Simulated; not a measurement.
The calculation used DFT PBE, scalar-relativistic, plane waves, PAW. Settings: cutoff 420 eV, Γ-centred meshes spaced at most about 0.3 Å⁻¹, and about 0.25 Å⁻¹ or finer for metals (2π included), Gaussian smearing. No spin polarisation.

All energies are static (0 K, no zero-point motion).

Two relaxed structures of Ge4MoPt:

A.

```yaml
crystal:
  lattice:
    - [-2.99385, 2.99385, 2.85560]
    - [2.99385, -2.99385, 2.85560]
    - [2.99385, 2.99385, -2.85560]
  atoms:
    - { symbol: Ge, position: [0.90074, 0.40074, 0.80149] }
    - { symbol: Ge, position: [0.59926, 0.09926, 0.19851] }
    - { symbol: Ge, position: [0.09926, 0.90074, 0.50000] }
    - { symbol: Ge, position: [0.40074, 0.59926, 0.50000] }
    - { symbol: Mo, position: [0.00000, 0.00000, 0.00000] }
    - { symbol: Pt, position: [0.50000, 0.50000, 0.00000] }
```

B.

```yaml
crystal:
  lattice:
    - [7.21742, 0.00000, 0.00000]
    - [0.00000, 3.53539, 0.00000]
    - [-0.82678, 0.00000, 8.01995]
  atoms:
    - { symbol: Ge, position: [0.25237, 0.75000, 0.50799] }
    - { symbol: Ge, position: [0.94915, 0.75000, 0.32170] }
    - { symbol: Ge, position: [0.74763, 0.25000, 0.49201] }
    - { symbol: Ge, position: [0.05085, 0.25000, 0.67830] }
    - { symbol: Ge, position: [0.13862, 0.25000, 0.08694] }
    - { symbol: Ge, position: [0.52178, 0.25000, 0.86901] }
    - { symbol: Ge, position: [0.86138, 0.75000, 0.91306] }
    - { symbol: Ge, position: [0.47822, 0.75000, 0.13098] }
    - { symbol: Mo, position: [0.23557, 0.75000, 0.85513] }
    - { symbol: Mo, position: [0.76443, 0.25000, 0.14488] }
    - { symbol: Pt, position: [0.41617, 0.25000, 0.34215] }
    - { symbol: Pt, position: [0.58383, 0.75000, 0.65785] }
```

Question: Which would you expect to be lower, and how large is the difference?

Answer: B is lower, by 35 meV/atom. A has space group I422 (No. 97), 17.1 Å³/atom and no gap on its mesh; B has space group P2_1/m (No. 11), 17.1 Å³/atom and no gap. Counting Ge atoms around Mo and Pt (those within 1.25 times the shortest such distance or 1.15 times the sum of covalent radii), A has Mo 8, Pt 8 and B has Mo 9, Pt 6. A and B both hold Ge–Ge pairs. Both come from invented guesses.

These runs have no spin–orbit coupling, which can matter for Pt. Cells relaxed within their symmetry can be saddle points.
